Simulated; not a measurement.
## Os, dhcp: geometry optimisation

Theory: DFT, PBE, plane waves (420 eV) with PAW, scalar-relativistic.

k-point mesh 13×13×4, Fermi-Dirac smearing 0.1 eV, no spin polarisation. Cell and atoms relax.

Starting structure:

```
Os
1.0
     2.70474    0.00000    0.00000
    -1.35237    2.34237    0.00000
     0.00000    0.00000    8.83367
Os
4
Direct
  0.00000 0.00000 0.00000
  0.00000 0.00000 0.50000
  0.33333 0.66667 0.25000
  0.66667 0.33333 0.75000
```

Question: What cell does the relaxation end in?

Answer: P6_3/mmc with a = 2.743 Å, c = 8.804 Å (c/a = 3.210); 14.34 Å³ per atom against 13.99 at the start (2.5 %).

Question: How much energy does the relaxation gain?

Answer: 15.6 meV per atom.

The PBE relaxation behind this (4 atoms in its input) took 41 s of wall time on one thread (processor not recorded). The program was a development build.
